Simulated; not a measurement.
# Mg7O8, 15 atoms: a single-point run on a GPU

Wanted: a converged self-consistent solution for Mg7O8 in a cell of 15 atoms; the run's time is noted too.

Computed with a development build (DFT, PBE, NC default, scalar-relativistic, unless a step's input says otherwise).

### Step 1. Starting point

Symmetry: Fm-3m, No. 225, cubic system. Conventional cell: a = 8.424 Å, b = 8.424 Å, c = 8.424 Å, α = 90.00°, β = 90.00°, γ = 90.00°. Around O (site symmetry -43m) lie 6 Mg at 2.11 Å. Mg (site symmetry mmm) is surrounded by 6 O at 2.11 Å. Around O (site symmetry 4mm) lie 5 Mg at 2.11 Å. Mg (site symmetry m-3m) has 6 O at 2.11 Å as nearest neighbours.

Coordinates:

```xyz
15
Lattice="0.0000 4.2120 4.2120 4.2120 0.0000 4.2120 4.2120 4.2120 0.0000" Properties=species:S:1:pos:R:3 pbc="T T T"
O     2.1060    2.1060    2.1060
Mg    2.1060    2.1060    0.0000
O     4.2120    4.2120    2.1060
Mg    2.1060    0.0000    2.1060
O     4.2120    2.1060    4.2120
Mg    4.2120    2.1060    2.1060
O     6.3180    4.2120    4.2120
Mg    0.0000    2.1060    2.1060
O     2.1060    4.2120    4.2120
Mg    2.1060    4.2120    2.1060
O     4.2120    6.3180    4.2120
Mg    2.1060    2.1060    4.2120
O     4.2120    4.2120    6.3180
Mg    4.2120    4.2120    4.2120
O     6.3180    6.3180    6.3180
```

### Step 2. The run

Input file input.yaml:

```yaml
crystal:
  lattice:
    - [0.0, 4.212, 4.212]
    - [4.212, 0.0, 4.212]
    - [4.212, 4.212, 0.0]
  atoms:
    - { symbol: O, position: [0.25, 0.25, 0.25] }
    - { symbol: Mg, position: [0.0, 0.0, 0.5] }
    - { symbol: O, position: [0.25, 0.25, 0.75], spin: 0.333 }
    - { symbol: Mg, position: [0.0, 0.5, 0.0] }
    - { symbol: O, position: [0.25, 0.75, 0.25], spin: 0.333 }
    - { symbol: Mg, position: [0.0, 0.5, 0.5] }
    - { symbol: O, position: [0.25, 0.75, 0.75], spin: 0.333 }
    - { symbol: Mg, position: [0.5, 0.0, 0.0] }
    - { symbol: O, position: [0.75, 0.25, 0.25], spin: 0.333 }
    - { symbol: Mg, position: [0.5, 0.0, 0.5] }
    - { symbol: O, position: [0.75, 0.25, 0.75], spin: 0.333 }
    - { symbol: Mg, position: [0.5, 0.5, 0.0] }
    - { symbol: O, position: [0.75, 0.75, 0.25], spin: 0.333 }
    - { symbol: Mg, position: [0.5, 0.5, 0.5] }
    - { symbol: O, position: [0.75, 0.75, 0.75] }
kpoints:
  mp_grid: { grid: [1, 1, 1], shift: [0, 0, 0] }
hamiltonian:
  xc: pbe
  pseudopotentials: { kind: nc }
magnetization:
  spin_polarized: true
scf:
  occupations: { method: fermi_dirac, width: "0.01 eV" }
  lower_state_search: standard
output:
  dos: {}
```

Launch:

```console
> dft run input.yaml --threads 8 --max-ram=40GiB --events-out ev
```

Output is read from the event file ev (JSON lines; wall_s counts from the launch). Shown abridged and rounded, without the events on hardware, phases and memory, routine notices, empty fields, tables of k points and occupations, and bookkeeping fields. The stream was stored slimmed: long arrays are kept only as their count, sum of squares and largest size, and of events that repeat many times not all were kept.

ev (excerpt; [...] marks lines left out):

```text
{"event":"step_started","wall_s":0.022,"data":{"kind":"scf"}}
{"event":"scf_started","wall_s":0.253,"data":{"index":0,"role":"production"}}
[...]
{"event":"scf_started","wall_s":2.081,"data":{"index":1,"role":"production"}}
[...]
{"event":"finished","wall_s":2.809,"data":{"n_iterations":11,"converged":true,"free_energy_ev":-15036.782745,"memory":{"peak_rss_gib":1.413879}}}
{"event":"device_alloc_peak","wall_s":2.837,"data":{"alloc_peak_gib":[2.469284]}}
{"event":"step_finished","wall_s":2.837,"data":{"kind":"scf"}}
```

It took 3.6 s on 1 × NVIDIA GB300 with 8 threads of Arm Neoverse V2 (Grace), shared host; peak host memory 1.4 GiB. Peak allocation on the GPU: 2.5 GiB.

### Step 3. What the events give

Residual in the first SCF:

(pass, log10 dr2): (1, 0.9), (2, 0.7), (3, 0.0), (4, -0.5), (5, -1.0), (6, -2.0), (7, -3.7), (8, -4.4), (9, -5.8), (10, -7.0), (11, -8.1)

Where the time went, from the events:

| stage | seconds | share (%) |
| --- | --- | --- |
| start-up | 0.25 | 9 |
| first SCF | 1 | 35 |
| all after it | 1.6 | 56 |

### Step 4. Outcome

```
                        quantity                                                                            value
  time per pass of the first SCF                                                                          0.091 s
                     free energy                                              -15036.7827 eV (-1002.4522 eV/atom)
            electrons solved for                                                                              118
               SCF passes in all                                                                               22
total and absolute magnetisation                                                                    2.00, 2.12 μB
                    site moments                                           O +0.09 to +0.29, Mg -0.00 to +0.00 μB
                       wall time  3.6 s (1 × NVIDIA GB300 with 8 threads of Arm Neoverse V2 (Grace), shared host)
```

What this shows: The largest share of the engine's clock (56 %) was the work after the first SCF. The state found has moments that add up almost wholly. Another start could end lower. The k sampling stands for a supercell only 5 Å thick at its thinnest, so the values belong to these settings.
